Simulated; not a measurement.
**Two states of CoN**

```
Co N
1.0
     2.21530    2.21530    0.00000
    -2.21530    2.21530    0.00000
     0.00000    0.00000    4.43060
Co N
2 2
Direct
  0.00000 0.00000 0.00000
  0.50000 0.50000 0.50000
  0.50000 0.00000 0.25000
  0.00000 0.50000 0.75000
```

Single point with PBE. Cutoff 420 eV, PAW datasets, 8×8×5 Γ-centred k mesh, fermi-dirac filling (width 0.1 eV).

State A: Co1 up, Co2 down (collinear spin). State B: no moments (collinear spin).

Which state is lower, and how do they differ?

They are level within 1 meV an atom.

```
state  free energy (meV/atom)  largest moment in a small sphere (μB)  net moment (μB/cell)  gap on mesh (eV)  pressure (GPa)  largest force (eV/Å)
    A                     0.0                                   0.38                  0.00             metal           -23.0                  0.00
    B                     0.3                                   0.00                  0.00             metal           -23.5                  0.00
```

Origin: a known structure type with other elements, at an estimated volume, so it need not be a known compound. Caveats: semilocal functionals often miss the gap of such magnets; atoms or cell far from equilibrium.

Of two timed runs behind this (inputs of 4 atoms), the shorter took 43 s of wall time and the longer 52 s, on one thread (processor not recorded). The program was a development build.
